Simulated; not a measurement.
The calculation used an electronic-structure code, DFT PBE, scalar-relativistic, plane waves, PAW. Settings: cutoff 420 eV, Γ-centred meshes spaced at most about 0.3 Å⁻¹, and about 0.25 Å⁻¹ or finer for metals (2π included), Gaussian smearing. No spin polarisation.

Temperature and zero-point effects are left out.

Task: Which of these relaxed structures of Si₃Sb₂Te is the lowest in energy?
A.

```
Si Sb Te
1.0
     4.02968    0.00000    0.00000
    -2.01484    3.48980    0.00000
     0.00000    0.00000    9.79915
Si Sb Te
3 2 1
Direct
  0.33333 0.66667 0.17566
  0.66667 0.33333 0.82434
  0.00000 0.00000 0.50000
  0.33333 0.66667 0.66622
  0.66667 0.33333 0.33378
  0.00000 0.00000 0.00000
```

B.

```
Si Sb Te
1.0
     8.70907   -2.20105    0.00000
     8.70907    2.20105    0.00000
    -3.97549    0.00000    9.79689
Si Sb Te
6 4 2
Cartesian
  9.4518 0.0000 3.8932
  11.6341 0.0000 3.0090
  0.7977 0.0000 0.8645
  12.6449 0.0000 8.9324
  3.9908 0.0000 5.9036
  1.8086 0.0000 6.7879
  11.0089 0.0000 0.4816
  2.4338 0.0000 9.3152
  -0.5501 0.0000 3.1226
  13.9927 0.0000 6.6743
  4.2645 0.0000 3.3119
  9.1781 0.0000 6.4850
```

Result: B. The other, A, lies 87 meV/atom higher. Forms: B C2/m; A P-3m1. Counting all near atoms (for each partner element, those within 1.25 times its shortest distance or 1.15 times the sum of covalent radii, where it is the nearest in units of that sum or under 1.3): B has Si 4, Sb 3, Te 3; A has Si 6, Sb 6, Te 6. B holds Si–Si pairs (shortest 2.35 Å); in A the shortest Si–Si distance is 3.94 Å. Both come from invented guesses. The lowest form computed isn't among them: it has space group P3m1 (No. 156), 28.4 Å³/atom and lies 53 meV/atom below the best shown. Even the lowest of the cells shown lies +0.19 eV/atom against the elements.

No dispersion correction is applied, so the spacing and binding between layers, chains or molecules are poorly described (C2/m), and this can change margins and order among such cells. These runs have no spin–orbit coupling, which can matter for Sb and Te. Cells relaxed within their symmetry can be saddle points. Some types were kept out of the candidates beforehand, so the set may lack a known form.
